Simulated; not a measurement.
**CuTe: convergence with scf exx energy threshold**

Crystal: CuTe.

```xyz
2
Lattice="3.5846 0.0000 0.0000 0.0000 3.5846 0.0000 0.0000 0.0000 3.5846" Properties=species:S:1:pos:R:3 pbc="T T T"
Cu    0.0000    0.0000    0.0000
Te    1.7923    1.7923    1.7923
```

The cell was built by a generator and needn't be a form met in nature.

- Program: an electronic-structure code
- Task: convergence study
- Functional: HSE06
- Potentials or basis: built-in PAW
- Cutoff: 420 eV (not typed: the program's choice for these potentials)
- k mesh: 4 × 4 × 4
- Occupations: gaussian, width 0.1 eV
- Spin: no spin polarisation

These are the settings of the first run; the series varies scf exx energy threshold, with any setting tied to it.

Hardware: 2 threads of Arm Neoverse V1 (shared host).

| scf exx energy threshold | energy less the tightest run, at zero smearing (meV/atom) | SCF cycles | CPU time (s) | peak memory (GiB) |
| --- | --- | --- | --- | --- |
| 0.01 | 0.00 | 20 | 23 | 0.79 |
| 0.001 | 0.00 | 20 | 23 | 0.79 |
| 0.0001 | 0.00 | 20 | 23 | 0.79 |
| 1e-05 | 0.00 | 19 | 23 | 0.79 |
| 1e-06 | 0.00 | 21 | 23 | 0.79 |
| 1e-07 | 0.00 | 26 | 26 | 0.79 |

Against the tightest run, the energy stays within 1 meV/atom from 0.01 on. The tightest run that finished is the yardstick and may itself not be fully converged.

Caveat, for the tightest run too: the k mesh is coarse (spacing up to 0.44 Å⁻¹), so the values aren't converged, least of all with exact exchange. The run has no spin-orbit coupling, so splittings on Te are missing.
